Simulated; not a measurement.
## Trial structures of SmH3: starts and ends

The calculation used an electronic-structure code, DFT PBE, scalar-relativistic, plane waves, PAW, and for the lanthanide a 4f-in-core norm-conserving potential. All cells share a 690 eV cutoff and Γ-centred k meshes spaced at most about 0.3 Å⁻¹ (about 0.25 or finer for metals, 2π included). No spin polarisation in the final relaxations.

Each guess was relaxed in cell and atoms at zero pressure, within the symmetry of its start. All energies are static (0 K, no zero-point motion). Coordination counts H atoms around Sm (those within 1.25 times the shortest such distance or 1.15 times the sum of covalent radii, 1.27 where that leaves under three; a plus sign parts nearer from farther groups).

```
guess    made from  start group  V start (Å³/atom)                 end group  V end (Å³/atom)  coordination at the end  gap on mesh (eV)  E over the lowest end (meV/atom)
    1    VRu3 type     P6_3/mmc               12.7  P6_3/mmc (Ni3Sn (D0_19))             10.4                    Sm 12              0.68                               100
    2   Sb3Au type        Im-3m               12.9                     Im-3m             11.0                     Sm 6                 0                               504
    3  random cell        Pm-3n               13.2               Pm-3n (A15)              9.5                    Sm 12              0.17                                 0
    4   LiHg3 type        Fm-3m               12.1                         ?                ?                        ?                 ?                                 ?
    5   DyAl3 type        Pm-3m               13.2      Pm-3m (Cu3Au (L1_2))              9.8                    Sm 12                 0                               159
```

Guess 4 as it starts:

```xyz
4
Lattice="0.0000 2.8914 2.8914 2.8914 0.0000 2.8914 2.8914 2.8914 0.0000" Properties=species:S:1:pos:R:3 pbc="T T T"
Sm    0.0000    0.0000    0.0000
H     1.4457    1.4457    1.4457
H     4.3371    4.3371    4.3371
H     2.8914    2.8914    2.8914
```

Q: Fill in the missing row: what does this guess relax into, and where does it rank?

A: It ends in the BiF3 (D0_3) type, space group Fm-3m (No. 225), with a = 5.313 Å, 9.4 Å³/atom and no gap. It lies 11 meV/atom over the lowest end, above guess 3 and below guess 1. Counting H atoms around Sm, this end has Sm 8+6 and the lowest (guess 3) has Sm 12.

```
CELL_PARAMETERS angstrom
0.00000 2.65659 2.65659
2.65659 0.00000 2.65659
2.65659 2.65659 0.00000
ATOMIC_POSITIONS crystal
Sm 0.00000 0.00000 0.00000
H 0.25000 0.25000 0.25000
H 0.75000 0.75000 0.75000
H 0.50000 0.50000 0.50000
```

The zero of energy is the elements' standard structures at the same level (H₂ as a molecule); no fitted shifts are applied.

Q: Is the lowest end bound against the elements?

A: Yes: its formation energy is −0.531 eV/atom. A negative formation energy is needed for stability but isn't enough: competing phases decide.

The k mesh leaves some 4 meV/atom of noise in the energy of each metallic cell. Kohn–Sham gaps at this level usually fall short of measured ones. The zero gap of Fm-3m, Pm-3m, Im-3m may come from the functional, which often closes small gaps. With hydrogen, zero-point motion can shift formation energies by some tens of meV/atom. With atoms moved at random, Pm-3n came back. Other cells relaxed within their symmetry can be saddle points. A lower structure may well exist outside this small set. Some candidate types were left out of the draw beforehand, so a known form may be missing.

The lanthanide is trivalent by construction, without f bands, f moments or other valences. The reference runs of the other elements, and any phases without the lanthanide, used 420 eV, which shifts energies against them by under 10 meV/atom. The lanthanide's reference is the lowest of its hcp, dhcp and fcc cells.

Time and hardware: 5 of the runs behind this (PBE cell relaxation; inputs of 4 to 8 atoms) took 34 to 49 s of wall time each (median 36 s), on one thread of Intel Xeon at 2.7 GHz. Launch command: `dft run input.yaml --threads 1 --pin off --max-ram 2560MiB --backend cpu --events-out ev --progress --plain --runs-dir out`. The hosts were shared, so the times are rough. The program was a development build.
